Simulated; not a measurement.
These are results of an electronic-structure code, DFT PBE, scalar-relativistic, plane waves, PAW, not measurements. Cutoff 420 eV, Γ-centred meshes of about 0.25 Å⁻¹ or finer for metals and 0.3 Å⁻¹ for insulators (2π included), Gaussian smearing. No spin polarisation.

Temperature and zero-point effects are left out.

Two relaxed structures of Si2Te4S:

A.

Space group Immm (No. 71). a = 7.402 Å, b = 7.459 Å, c = 9.217 Å, α = 90.00°, β = 90.00°, γ = 90.00°
| atom | site | symmetry | x | y | z |
| --- | --- | --- | --- | --- | --- |
| Si | 4h | m2m | 0.0000 | 0.1932 | 0.5000 |
| Te | 8m | .m. | 0.2737 | 0.0000 | 0.6520 |
| S | 2b | mmm | 0.5000 | 0.0000 | 0.0000 |

B.

Space group I4/m (No. 87). a = 7.776 Å, b = 7.776 Å, c = 6.783 Å, α = 90.00°, β = 90.00°, γ = 90.00°
```json
{"atom": "Si", "site": "4d", "symmetry": "-4..", "x": "0.5000", "y": "0.0000", "z": "0.2500"}
{"atom": "Te", "site": "8h", "symmetry": "m..", "x": "0.3127", "y": "0.1819", "z": "0.0000"}
{"atom": "S", "site": "2a", "symmetry": "4/m..", "x": "0.0000", "y": "0.0000", "z": "0.0000"}
```

Question: Which form is favoured at zero pressure, and by what margin per atom?

Answer: B is lower, by 109 meV/atom. A has space group Immm (No. 71), 36.3 Å³/atom and no gap on its mesh; B has space group I4/m (No. 87), 29.3 Å³/atom and no gap. Counting Si or Te atoms around S (for each partner element, those within 1.25 times its shortest distance or 1.15 times the sum of covalent radii, where it is the nearest in units of that sum or under 1.3), A has S 2 and B has S 4. A holds Te–Te pairs (shortest 2.80 Å); in B the shortest Te–Te distance is 3.68 Å. Even the lower one lies +0.19 eV/atom against the reference forms of the elements (uncorrected), so neither is stable at this level. In A, Si has 1 S at 2.29 Å, 4 Te at 2.85 Å and 1 Si at 2.88 Å; around Te lie 1 Te at 2.80 Å and 2 Si at 2.85 Å; S has 2 Si at 2.29 Å. In B, around Si lie 4 Te at 2.65 Å; Te has 2 Si at 2.65 Å and 1 S at 2.81 Å; around S lie 4 Te at 2.81 Å. Both come from trial cells of a structure search, whose lowest cell (C2/m, 27.1 Å³/atom) lies 67 meV/atom below the lower of the two.

Weakly bound directions are ill-defined at this level, which has no dispersion term (Immm), and this can change margins and order among such cells. These runs have no spin–orbit coupling, which can matter for Te. Cells relaxed within their symmetry can be saddle points. Some types were kept out of the candidates beforehand, so the set may lack a known form.

Run times: 3 of the runs behind this (PBE cell relaxation; inputs of 7 atoms) took 66 s to 4 min of wall time each, on one thread of Intel Xeon 6975P-C (Granite Rapids). Launch command: `dft run input.yaml --threads 1 --pin off --max-ram 2560MiB --backend cpu --events-out ev --progress --plain --runs-dir out`. The hosts were shared with other jobs. The program was a development build.
